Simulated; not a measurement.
AlB2Sb3, ordered on the zincblende lattice (Imm2) with 6 atoms a cell was put through the program (plane waves). The geometry is the r2SCAN minimum.

The cell:
```cif
data_structure
_symmetry_space_group_name_H-M 'P 1'
_symmetry_Int_Tables_number 1
_cell_length_a 6.8238
_cell_length_b 6.8238
_cell_length_c 6.8238
_cell_angle_alpha 146.842
_cell_angle_beta 60.171
_cell_angle_gamma 131.319
_cell_volume 129.34
loop_
_atom_site_label
_atom_site_type_symbol
_atom_site_fract_x
_atom_site_fract_y
_atom_site_fract_z
_atom_site_occupancy
B1 B 0.67343 0.00191 0.67151 1
Sb1 Sb 0.45706 0.27349 0.18357 1
B2 B 0.33040 0.00191 0.32849 1
Sb2 Sb 0.08992 0.27349 0.81643 1
Al1 Al 0.00162 0.00162 0.00000 1
Sb3 Sb 0.69757 0.19757 0.50000 1
```

What the program printed (shortened):
```
scf.n_extra_bands = 5 over 27 filled bands (N_el = 54.0): the run solves 32 bands
Functional definition: PBE
Crystal: 6 atoms, lattice volume = 129.336 Å³
Basis set: ecut = 420 eV, 2561 PW (Γ), FFT grids on a1+a2, a2+a3, a3
Symmetry: 4 space group operations
Space group: Imm2 (ITA 44)
k-points: 95 of 512 (time reversal used)
preconditioner: auto → Resta (q_TF=auto, 2.359 Å⁻¹)  ε∞=5.1  [insulator: Δε(μ)=0.293 eV  σ=0.020 eV  ℏωp=16.0 eV]
SCF 1 converged in 7 iterations: F = -20300.948645 eV  dr2 = 2.63e-8
SCF converged after 7 iterations
Free energy (F): -20300.948645 eV
Fermi energy:    9.401677 eV
--- Forces (eV/Å), atoms counted from 1 ---
  atom   1  B       0.00000    -0.00664    -0.02007
  atom   2  Sb      0.00000      0.05098      0.05332
  atom   3  B       0.00000      0.00664    -0.02007
  atom   4  Sb      0.00000    -0.05098      0.05332
  atom   5  Al      0.00000      0.00000      0.04549
  atom   6  Sb      0.00000      0.00000    -0.11200
--- Stress (GPa, compression-positive) ---
        1.101539       0.000000       0.000000
        0.000000       1.138925       0.000000
        0.000000       0.000000       1.213691
  P = ⅓ Tr σ = 1.1514 GPa (11.514 kbar)
--- Band table (eV; the first three rows and the last of 95) ---
  k-point 0: bands = […, 4.1407, 5.9605, 6.9459, 8.7543, 8.7796, 9.2738, 10.1678, 10.2260, 11.2634, 11.5528, …]
  k-point 1: bands = […, 4.3218, 5.3461, 6.2747, 7.9889, 8.2765, 8.5333, 10.9330, 11.1239, 11.4053, 11.8105, …]
  k-point 2: bands = […, 4.6422, 4.8255, 5.4837, 6.3777, 7.1493, 7.9774, 11.0283, 11.5312, 11.6172, 12.0884, …]
  k-point 94: bands = […, 5.5561, 5.5704, 5.9476, 6.9271, 7.7656, 9.0194, 9.5829, 9.8492, 11.0068, 11.7832, …]
```

Problem. Reconstruct the input, leaving the band path aside.

Solution.
```yaml
crystal:
  # lattice and atoms as above
kpoints:
  mp_grid: { grid: [8, 8, 8] }
hamiltonian:
  xc: pbe
scf:
  occupations: { method: fermi_dirac, width: 0.02 }
  n_extra_bands: 5
output:
  forces: true
  stress: true
  eigenvalues: true
```
A single point prints forces and stress when the output block asks for them. This is the file that was run, less any keys that only write grids; thresholds and some counts can't be read off the log exactly.

Run as `dft run input.yaml --threads 4 --pin off --max-ram 6451MiB --backend cpu --events-out ev --progress --plain --runs-dir out`. Wall time 28 s on 4 threads of Intel(R) Xeon(R) Processor @ 2.50GHz (Skylake/Cascade Lake), with other jobs on the host; peak host memory 0.63 GiB.

These are computed values for a spin-unpolarised cell that may be hypothetical; none is a measurement.

Spin-orbit coupling is left out, which matters wherever the heavy atoms make up the band edges.
